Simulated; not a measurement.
## Is this ScAl2 structure a true minimum?

The structure comes from a generated guess, relaxed at this level; another structure or a mixture of phases may lie lower.

Computed with DFT PBE, scalar-relativistic, plane waves, PAW. Cutoff 420 eV; k points 18×18×8 on the computed 3-atom cell (Γ-centred); Gaussian smearing, width 0.10 eV; no spin polarisation.

The cell below (3 atoms, space group P-3m1 (No. 164)) is relaxed within its symmetry.

```
Sc Al
1.0
     3.05943    0.00000    0.00000
    -1.52971    2.64954    0.00000
     0.00000    0.00000    7.13328
Sc Al
1 2
Direct
  0.00000 0.00000 0.00000
  0.33333 0.66667 0.65699
  0.66667 0.33333 0.34301
```

For the test a repeat of it with 6 atoms (edges 3.06, 5.30, 7.13 Å) was strained at random (σ = 1.5 % a component), the atoms were moved at random (σ = 0.05 Å), and all was relaxed again on a coarse 8×4×4 mesh (in the run’s order of axes) with 0.20 eV smearing, with no symmetry imposed.

Question: What happens?

Answer: It doesn't return. The energy falls by 109 meV/atom on that mesh, the volume changes by 0.1 %, and the end has space group R-3m (No. 166) at a loose tolerance. Relaxed again on an 18×18×18 mesh with 0.10 eV smearing, the new structure lies 108 meV/atom below the first (mesh in the axes of the run's cell; the cell below is made exact in the group named). Space group R-3m (No. 166), trigonal, a = 3.135 Å, c = 20.435 Å. Sc has 6 Al at 2.96 Å and 6 Sc at 3.14 Å; Al has 3 Al at 2.79 Å, 3 Sc at 2.96 Å and 6 Al at 3.14 Å.

Space group R-3m:H (No. 166). a = 3.135 Å, b = 3.135 Å, c = 20.435 Å, α = 90.00°, β = 90.00°, γ = 120.00°
```
atom  site  symmetry       x       y       z
  Sc    3a       -3m  0.0000  0.0000  0.0000
  Al    6c        3m  0.0000  0.0000  0.7814
```

Wall time of the runs, where recorded: PBE single point (6 atoms), 6.8 s; PBE cell relaxation (3 runs, 3 to 6 atoms), 25 s to 3.5 min each. They ran on one thread of Arm Neoverse V1. Launch command: `dft run input.yaml --threads 1 --pin off --max-ram 2048MiB --backend cpu --events-out ev --progress --plain --runs-dir out`. This isn't a like-for-like benchmark. The hosts were shared, so the times are rough. The program was a development build.
